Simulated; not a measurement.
**Polymorphs of MnGe₅**

Theory: DFT PBE, scalar-relativistic, plane waves, PAW. Settings: cutoff 420 eV, Γ-centred meshes spaced at most about 0.3 Å⁻¹, and about 0.25 Å⁻¹ or finer for metals (2π included), Gaussian smearing. Spin is collinear.

Formation energies are uncorrected and refer to the elements' standard structures at the same level.

All energies are static (0 K, no zero-point motion). Only the structures computed here compete, so a lower one can exist. The magnetic state reached may not be the lowest.

Invented guesses were relaxed alike, and ends that match in structure, energy and magnetic state were merged. ΔE counts from the first row. Coordination counts Ge atoms around Mn (those within 1.25 times the shortest such distance or 1.15 times the sum of covalent radii, 1.27 where that leaves under three). The ends were matched against large subsets of the Crystallography Open Database and the Materials Project, so a missing match doesn't prove that a structure is unreported.

```csv
#,reached from,type and space group,atoms,Å³/atom,coordination,ΔE (meV/atom),gap on mesh (eV),moments,in databases
1,a cell proposed by chemical analogy,I4/mcm (No. 140),12,17.1,Mn 10,0,0.00,"parallel, 1.1 μB",no match
2,a cell proposed by chemical analogy,P4/mmm (No. 123),6,19.2,Mn 8,60,0.00,"parallel, 2.3 μB",no match
3,random cell,P6/mmm (No. 191),6,18.3,Mn 8,166,0.00,"parallel, 3.4 μB",no match
```

The lowest: Space group I4/mcm (No. 140), tetragonal, a = 6.392 Å, c = 10.021 Å. Mn is surrounded by 2 Ge at 2.51 Å and 8 Ge at 2.66 Å; Ge on a site of symmetry m is surrounded by 2 Mn at 2.66 Å and 7 Ge at 2.69–2.88 Å; Ge on a site of symmetry 4/m is surrounded by 2 Mn at 2.51 Å and 8 Ge at 2.83 Å. Its energy over the elements is +0.13 eV/atom. The separate elements lie lower, so it is unstable against them. An observed structure of this formula, if there is one, may be missing.

```cif
data_structure
_symmetry_space_group_name_H-M 'I4/mcm'
_symmetry_Int_Tables_number 140
_cell_length_a 6.3918
_cell_length_b 6.3918
_cell_length_c 10.0206
_cell_angle_alpha 90.000
_cell_angle_beta 90.000
_cell_angle_gamma 90.000
_cell_volume 409.39
loop_
_atom_site_label
_atom_site_type_symbol
_atom_site_symmetry_multiplicity
_atom_site_Wyckoff_symbol
_atom_site_fract_x
_atom_site_fract_y
_atom_site_fract_z
_atom_site_occupancy
Mn1 Mn 4 a 0.50000 0.50000 0.25000 1
Ge1 Ge 16 l 0.85145 0.64855 0.35617 1
Ge2 Ge 4 c 0.00000 0.00000 0.00000 1
```

The second: Space group P4/mmm (No. 123), tetragonal, a = 4.336 Å, c = 6.118 Å. Around Mn lie 8 Ge at 2.56 Å; around Ge on a site of symmetry 2mm lie 2 Mn at 2.56 Å and 3 Ge at 2.73–2.75 Å; Ge on a site of symmetry 4/mmm has 8 Ge at 2.75 Å. Counting Ge atoms around Mn, the first has Mn 10 and the second has Mn 8. Cells relaxed within their symmetry can be saddle points.

```yaml
crystal:
  lattice:
    - [4.33591, 0.00000, 0.00000]
    - [0.00000, 4.33591, 0.00000]
    - [0.00000, 0.00000, 6.11835]
  atoms:
    - { symbol: Mn, position: [0.00000, 0.00000, 0.00000] }
    - { symbol: Ge, position: [0.00000, 0.50000, 0.77694] }
    - { symbol: Ge, position: [0.50000, 0.50000, 0.50000] }
    - { symbol: Ge, position: [0.50000, 0.00000, 0.77694] }
    - { symbol: Ge, position: [0.00000, 0.50000, 0.22306] }
    - { symbol: Ge, position: [0.50000, 0.00000, 0.22306] }
```

Some candidate types were left out of the draw beforehand, so a known form may be missing.
